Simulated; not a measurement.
A crystal relaxed with r2SCAN has space group I-42m (No. 121) and a = 5.772 Å, c = 11.092 Å.

```
atom  site       x       y       z
  Cu    4d  0.0000  0.5000  0.2500
  Cd    2a  0.0000  0.0000  0.0000
  Ge    2b  0.5000  0.5000  0.0000
  Xx    8i  0.7306  0.7306  0.1352
```

With r2SCAN the gap is 0.16 eV and direct, at Γ. The HSE06 gap is direct at Γ: 0.85 eV. PBE gives a gap of zero: filled and empty bands touch at Γ. Meshes: r2SCAN 6×6×6, HSE06 4×4×4, PBE 6×6×6.

Question: Which element is Xx?
A. Te
B. Se
C. O
D. S

Answer: B. Xx is Se: Cu₂CdGeSe₄ built on the stannite prototype. Around Cu lie 4 Se at 2.41 Å; around Cd lie 4 Se at 2.66 Å; around Ge lie 4 Se at 2.41 Å; around Se lie 1 Ge at 2.41 Å and 2 Cu at 2.41 Å and 1 Cd at 2.66 Å.

Values at 0 K without nuclear motion; spin polarisation is off, and the phase may be a hypothetical one.

Spin-orbit coupling is left out.

Timing: 7 timed runs behind this (inputs of 8 atoms) took 17 s to 5.8 min of wall time each (median 88 s), on 4 threads of Arm Neoverse V1. The hosts were shared, so the times are rough. The program was a development build.
